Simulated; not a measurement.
**ThCo5 (CaCu5-type structure)**

**The experiment.** The Crystallography Open Database holds a cell as deposited of hexagonal ThCo5 (space group P6/mmm), temperature not stated (1974): a, c = 4.999, 4.002 Å, 14.43 Å³/atom.

The computed numbers are results of PBE, scalar-relativistic (collinear spin) in a plane-wave PAW code at 420 eV, Γ-centred 8×8×8 mesh, 0.05 eV Gaussian smearing; PAW files: the program's generated set soft_2.

```
Th Co
1.0
     4.94640    0.00000    0.00000
    -2.47320    4.28371    0.00000
     0.00000    0.00000    4.01223
Th Co
1 5
Direct
  0.00000 0.00000 0.00000
  0.33333 0.66667 0.00000
  0.66667 0.33333 0.00000
  0.50000 0.00000 0.50000
  0.50000 0.50000 0.50000
  0.00000 0.50000 0.50000
```

The start was a prototype's sites filled with these elements; the Crystallography Open Database holds the compound in this structure.

Magnetic state: ferromagnetic, site spin moments Th -0.19; Co 1.32, 1.46 μB.

The cell above was scaled in volume, and shape and atoms were relaxed at each volume within its symmetry. Energies are counted from the cell above.

| V (Å³/atom) | ΔE (meV/atom) | P from the stress (GPa) |
| --- | --- | --- |
| 13.886 | 2.82 | 3.33 |
| 14.169 | 0.00 | 0.00 |
| 14.453 | 2.67 | -2.95 |
| 14.736 | 10.23 | -5.59 |
| 15.161 | 29.87 | -9.14 |
| 15.586 | 58.25 | -12.09 |

Problem. Do the energies and the pressures agree? Compare −ΔE/ΔV between neighbouring points (1 meV/Å³ = 0.1602 GPa) with the mean of their pressures.

Solution. 
| interval (Å³/atom) | −ΔE/ΔV (GPa) | mean P (GPa) |
| --- | --- | --- |
| 13.89 to 14.17 | 1.6 | 1.7 |
| 14.17 to 14.45 | -1.5 | -1.5 |
| 14.45 to 14.74 | -4.3 | -4.3 |
| 14.74 to 15.16 | -7.4 | -7.4 |
| 15.16 to 15.59 | -10.7 | -10.6 |
They differ by 0.08 GPa at most.

Problem. What do the two routes give for V0, B0 and B0′?

Solution. A third-order Birch–Murnaghan fit of the energies: V0 = 14.17 Å³/atom, B0 = 154 GPa, B0′ = 3.9. A polynomial of P in ln V, with B = −dP/d ln V at P = 0: V0 = 14.17 Å³/atom, B0 = 156 GPa, B0′ = 4.3. B0′ isn't converged to its last digit.

The largest spin moment goes from 1.44 to 1.57 μB along the curve.

B0·V0 = 153.7 GPa × 14.17 Å³ = 13.60 eV/atom sets the scale: near the minimum ΔE ≈ ½ B0 V0 x², with x = V/V0 − 1, and a pressure of 1.5 GPa squeezes the volume by about 1 %. At the ends of the curve: x = −2.0 % predicts 2.7 meV/atom and the run gives 2.8; x = +10.0 % predicts 68.0 meV/atom and the run gives 58.3. Compression costs more and expansion less than the parabola says, since the crystal stiffens as it shrinks; B0′ measures that.

The moment grows with the volume: wider spacing narrows the bands, and exchange then polarises them more fully.

**Against experiment.** PBE gives 4.946, 4.012 Å and 14.17 Å³/atom, −1.8 % in volume (−0.6 % in length) from the database's cell. The axes miss by −1.1 %, +0.3 %, so errors cancel in the volume. PBE more often overestimates volumes; a smaller cell is partly the thermal expansion and zero-point motion that the static lattice lacks, roughly 0.6 to 1.4 % in volume at 300 K (room temperature assumed) by Grüneisen's rule, γ·3k_BT/(B0·V0) with γ of 1 to 2.5, too little for this miss. Spin–orbit coupling, left out, also moves the volume of such heavy elements' compounds.

No spin–orbit coupling, a notable omission for heavy elements. The run wasn't fully tested for a lower electronic state. Site moments are of spin, integrated over atomic spheres. The run is a metal.

Run times: 6 of the runs behind this (inputs of 6 atoms) took 45 to 53 s of wall time each (median 51 s), on 4 threads of Arm Neoverse V2. Launch command: `dft run input.yaml --threads 4 --pin off --max-ram 6144MiB --backend cpu --events-out ev --progress --plain --runs-dir out`. The hosts were shared, and the program was a development build.
